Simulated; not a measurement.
**RbCl: modes and screening against the lattice constant**

Method: DFT LDA, scalar-relativistic, plane waves, PAW. Settings: 420 eV plane-wave cutoff, Γ-centred 6×6×6 mesh, fixed occupations. No spin polarisation. Phonons by linear response, acoustic sum rule imposed.

The cell is fixed (symmetry leaves no force on the atoms) and stands under -0.6 GPa:
```yaml
crystal:
  lattice:
    - [3.81310, 0.00000, 0.00000]
    - [0.00000, 3.81310, 0.00000]
    - [0.00000, 0.00000, 3.81310]
  atoms:
    - { symbol: Rb, position: [0.00000, 0.00000, 0.00000] }
    - { symbol: Cl, position: [0.50000, 0.50000, 0.50000] }
```

The cell is the ideal cubic caesium chloride prototype; this isn't the usual structure of the compound.

Question: How do the optical zone-centre modes (counted from the lowest optical one, degenerate ones once; i marks imaginary ones; without the LO field) and the screening change over a = 3.740 and 3.813 Å?

Answer:
| a (Å) | 3.740 | 3.813 |
| --- | --- | --- |
| pressure (GPa) | 1.1 | -0.6 |
| gap on the mesh (eV) | 5.31 | 4.98 |
| ε∞ | 2.96 | 2.87 |
| ε0 | 6.2 | 7.1 |
| mode 1 (cm⁻¹) | 132 | 112 |

Cost: 2 runs of about 0.96 core-minutes in all, on Arm Neoverse N1 (shared hosts).